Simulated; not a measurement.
## LiCuO2: reading a single point

```xyz
8
Lattice="3.8135 -0.0311 2.9402 1.2713 4.8553 0.0000 1.2730 0.0311 -2.9402" Properties=species:S:1:pos:R:3 pbc="T T T"
O     1.2717    1.1192   -0.2352
O     3.8149    1.1192   -0.2352
O     2.5429    3.7361    0.2352
O     5.0861    3.7361    0.2352
Li    2.5438    2.4432   -1.4701
Li    3.8140    2.4121    1.4701
Cu    0.0000    0.0000    0.0000
Cu    2.5433    0.0000    0.0000
```

The numbers come from plane-wave PAW DFT: r2SCAN, with U = 7.76 eV and J = 0.78 eV on Cu d (all-electron-ortho-atomic projectors), collinear spin, 500 eV, 4×4×6 (shifted by 0, 0.5, 0 steps) k points, fermi-dirac occupations (width 0.094 eV). Nothing was relaxed.

The state carries no moments; the state need not be the lowest.

Task: Is the cell too large or too small?

Result: The pressure is 28.7 GPa (compression positive), so with the atoms held at these fractions the cell would first expand; the forces are large, so a full relaxation may end otherwise. The principal stresses -2.9, 36.1, 52.9 GPa differ, so its shape would change too.

Task: Which element gives electrons and which takes them?

Result: Bader charges in e: Li +0.91, Cu +1.27, O -1.09. In the mean Cu gives up most and O takes most.

Task: What do density and ELF say about some of the short contacts?

Result: O–Cu at 1.71 Å: least valence density 1.23 e/Å³ and ELF 0.32 there. Li–O at 2.14 Å: least valence density 0.12 e/Å³ and ELF 0.02 there, a closed-shell (ionic or weak) contact. These are pseudo-fields; inside the PAW spheres they differ from the all-electron ones.

Task: Where is the largest force?

Result: The largest is on O3 (and as large on other atoms): 4.40 eV/Å, components (0.00, -4.31, 0.86). It makes 132° with the line to a nearest neighbour, Cu7 at 1.71 Å.

Task: What is the character of the valence top and the conduction bottom?

Result: Within 0.7 eV of the edges, the states project mainly on O p (83 %) and Cu d (15 %) below the gap and on O p (51 %) and Cu d (39 %) above it.

Task: What is the band gap?

Result: The gap on the k mesh is 1.66 eV; the mesh may miss the band edges, so the true gap of this level can be smaller.

Origin: a known structure type with other elements, at an estimated volume, so it need not be a known compound. Caveats: the input typed no starting moments; an odd or shifted mesh can miss the band edges, so this level's true gap may be smaller; atoms or cell far from equilibrium.

The run behind this (8 atoms in its input) took 68 s (wall time) on one thread (processor not recorded). The program was a development build.
